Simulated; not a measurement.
Space group Pm-3m (No. 221). a = 3.947 Å, b = 3.947 Å, c = 3.947 Å, α = 90.00°, β = 90.00°, γ = 90.00°
| atom | site | symmetry | x | y | z |
| --- | --- | --- | --- | --- | --- |
| Ba | 1a | m-3m | 0.0000 | 0.0000 | 0.0000 |
| Fe | 1b | m-3m | 0.5000 | 0.5000 | 0.5000 |
| O | 3c | 4/mm.m | 0.0000 | 0.5000 | 0.5000 |

Equation of state of this BaFeO₃ structure (not necessarily the ground state), with shape and atoms relaxed at each volume where symmetry leaves them free. It has no gap at any of these volumes. Computed with an electronic-structure code, DFT PBE, scalar-relativistic, plane waves, PAW.

Cutoff 420 eV; k points 10×10×10 on the computed 5-atom cell (Γ-centred); Gaussian smearing, width 0.10 eV; collinear spin from starting moments 0.0 3.0 0.1 0.1 0.1 μB.

| V (Å³/atom) | E − E(largest V) (meV/atom) | P (GPa) |
| --- | --- | --- |
| 10.818 | 58.02 | 25.09 |
| 11.187 | 9.59 | 17.10 |
| 11.556 | -21.78 | 10.35 |
| 11.925 | -38.81 | 4.71 |
| 12.293 | -43.88 | 0.03 |
| 12.662 | -39.19 | -3.76 |
| 13.031 | -26.72 | -6.91 |
| 13.523 | 0.00 | -10.22 |

Problem. Fit a third-order Birch–Murnaghan equation, E = E0 + (9V0B0/16)·[(x − 1)³B0' + (x − 1)²(6 − 4x)] with x = (V0/V)^(2/3), to E(V).

Solution. V0 = 12.29 Å³/atom, B0 = 140 GPa, B0' = 5.5.

Spin-orbit coupling is left out, which matters for the bands of heavy elements. Moments started parallel, and an antiferromagnetic order may lie lower.

The cell was reached from a generator's guess, though it ends in a space group that the Crystallography Open Database lists for this formula.

Cost: one of the runs behind this, the PBE cell relaxation (5 atoms in its input), needed 43 s of wall time on one thread of Intel Xeon 6975P-C (Granite Rapids), with a peak memory of 0.5 GiB. Command: `dft run input.yaml --threads 1 --pin off --max-ram 2560MiB --backend cpu --events-out ev --progress --plain --runs-dir out`. The host was shared with other jobs. The program was a development build.
